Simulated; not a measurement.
**Is this CrSi8Mo3 structure a true minimum?**

The cell was found from a structure generator's guess, not taken from experiment.

The calculation used DFT PBE, scalar-relativistic, plane waves, PAW. Plane waves to 420 eV, a k mesh through Γ of 8×8×6 on the computed 12-atom cell and Gaussian smearing (0.10 eV); no spin polarisation.

The cell below (12 atoms, space group P4/mmm (No. 123)) is relaxed within its symmetry.

```xyz
12
Lattice="4.5097 0.0000 0.0000 0.0000 4.5097 0.0000 0.0000 0.0000 7.7969" Properties=species:S:1:pos:R:3 pbc="T T T"
Cr    0.0000    0.0000    3.8984
Si    0.0000    2.2548    5.1580
Si    0.0000    0.0000    1.3278
Si    2.2548    2.2548    1.2925
Si    2.2548    0.0000    5.1580
Si    0.0000    2.2548    2.6389
Si    0.0000    0.0000    6.4691
Si    2.2548    2.2548    6.5043
Si    2.2548    0.0000    2.6389
Mo    0.0000    2.2548    0.0000
Mo    2.2548    2.2548    3.8984
Mo    2.2548    0.0000    0.0000
```

For the test it was strained at random (σ = 1.5 % a component), the atoms were moved at random (σ = 0.10 Å), and all was relaxed again on a coarse 6×6×4 mesh (in the run’s order of axes) with 0.20 eV smearing, with no symmetry imposed.

Trial moments died out on the coarse mesh, so the last step has no spin; another magnetic start might hold.

Question: Is the structure stable against such a distortion?

Answer: It returns, within 1 meV/atom of the unmoved cell on that mesh and with the same symmetry when read at 0.1 Å. So it is stable against the distortions that fit this cell and that this random move excites. Modes that don't fit the cell aren't tested.

Wall-clock times with 12 atoms in the input, where recorded: PBE single point (2 runs), 17 to 44 s each; PBE cell relaxation (2 runs), 2.9 to 7.8 min each. They ran on one thread of Intel Xeon at 2.7 GHz. Launch command: `dft run input.yaml --threads 1 --pin off --max-ram 2560MiB --backend cpu --events-out ev --progress --plain --runs-dir out`. Each time covers all that its run computed. The hosts were shared, so the times are rough. The program was a development build.
